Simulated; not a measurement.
The calculation used DFT PBE, scalar-relativistic, plane waves, PAW. All cells share a 420 eV cutoff and Γ-centred k meshes spaced at most about 0.3 Å⁻¹ (about 0.25 or finer for metals, 2π included). No spin polarisation.

All energies are static (0 K, no zero-point motion).

Compare these two cells of HfTi2Ge3, each relaxed at this level.

A.

```yaml
crystal:
  lattice:
    - [3.77405, 0.00000, 0.00000]
    - [-1.88702, 3.26842, 0.00000]
    - [0.00000, 0.00000, 8.92807]
  atoms:
    - { symbol: Hf, position: [0.00000, 0.00000, 0.00000] }
    - { symbol: Ti, position: [0.66667, 0.33333, 0.66088] }
    - { symbol: Ti, position: [0.33333, 0.66667, 0.33912] }
    - { symbol: Ge, position: [0.66667, 0.33333, 0.18051] }
    - { symbol: Ge, position: [0.33333, 0.66667, 0.81949] }
    - { symbol: Ge, position: [0.00000, 0.00000, 0.50000] }
```

B.

```yaml
crystal:
  lattice:
    - [1.84818, -4.90826, 0.00000]
    - [1.84818, 4.90826, 0.00000]
    - [0.00000, 0.00000, 11.27194]
  atoms:
    - { symbol: Hf, position: [0.14560, 0.85440, 0.25000] }
    - { symbol: Hf, position: [0.85440, 0.14560, 0.75000] }
    - { symbol: Ti, position: [0.13695, 0.86305, 0.91426] }
    - { symbol: Ti, position: [0.86305, 0.13695, 0.08574] }
    - { symbol: Ti, position: [0.86305, 0.13695, 0.41426] }
    - { symbol: Ti, position: [0.13695, 0.86305, 0.58574] }
    - { symbol: Ge, position: [0.59803, 0.40197, 0.42328] }
    - { symbol: Ge, position: [0.40197, 0.59803, 0.57672] }
    - { symbol: Ge, position: [0.40197, 0.59803, 0.92328] }
    - { symbol: Ge, position: [0.59803, 0.40197, 0.07672] }
    - { symbol: Ge, position: [0.41646, 0.58354, 0.25000] }
    - { symbol: Ge, position: [0.58354, 0.41646, 0.75000] }
```

Question: Which is lower in energy, and by how much?

Answer: B is lower, by 77 meV/atom. A has space group P-3m1 (No. 164), 18.4 Å³/atom and no gap on its mesh; B has space group Cmcm (No. 63), 17.0 Å³/atom and no gap. Counting Ge atoms around Hf and Ti (those within 1.25 times the shortest such distance or 1.15 times the sum of covalent radii; a plus sign parts nearer from farther groups), A has Hf 6, Ti 6 and B has Hf 7, Ti 5+2. B holds Ge–Ge chains (shortest 2.59 Å); in A the shortest Ge–Ge distance is 3.59 Å. The denser one is the lower, and pressure would at first widen the difference. Both come from invented guesses. The lowest form computed isn't among them: it has space group Cmcm (No. 63), 17.0 Å³/atom and lies 5 meV/atom below the best shown.

These runs have no spin–orbit coupling, which can matter for Hf. Cells relaxed within their symmetry can be saddle points. Some types were kept out of the candidates beforehand, so the set may lack a known form.
